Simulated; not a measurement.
**Tl3ICl2 (P-3m1) at 3 levels of theory**

One geometry, relaxed with PBE; plane waves with PAW potentials, scalar-relativistic unless the row names spin-orbit coupling. No spin polarisation but for the spin–orbit row. Gaps are the least over mesh and band path; pressure is positive in compression.

```cif
data_structure
_symmetry_space_group_name_H-M 'P-3m1'
_symmetry_Int_Tables_number 164
_cell_length_a 4.7516
_cell_length_b 4.7516
_cell_length_c 11.6628
_cell_angle_alpha 90.000
_cell_angle_beta 90.000
_cell_angle_gamma 120.000
_cell_volume 228.04
loop_
_atom_site_label
_atom_site_type_symbol
_atom_site_symmetry_multiplicity
_atom_site_Wyckoff_symbol
_atom_site_fract_x
_atom_site_fract_y
_atom_site_fract_z
_atom_site_occupancy
Tl1 Tl 2 d 0.33333 0.66667 0.30970 1
Tl2 Tl 1 a 0.00000 0.00000 0.00000 1
I1 I 1 b 0.00000 0.00000 0.50000 1
Cl1 Cl 2 d 0.33333 0.66667 0.84445 1
```

```tsv
level	cutoff (eV)	k mesh	gap (eV)	pressure (GPa)
PBE	420	6×6×4	2.28	0.0
r2SCAN	500	6×6×4	2.59	-0.7
PBE with spin-orbit coupling	420	6×6×4	1.95	-0.2
```

Spin-orbit coupling matters for the bands of heavy elements and enters only rows that name it.

It was reached by relaxing an invented guess, and it needn't be the stable form of this composition.

Cost: 5 of the runs behind this (inputs of 6 atoms; 1 unconverged or failed) lasted 63 s to 10 min of wall time each (median 3.3 min), on one thread of Intel Xeon at 2.5 GHz (Skylake/Cascade Lake). The hosts were shared with other jobs. The program was a development build.
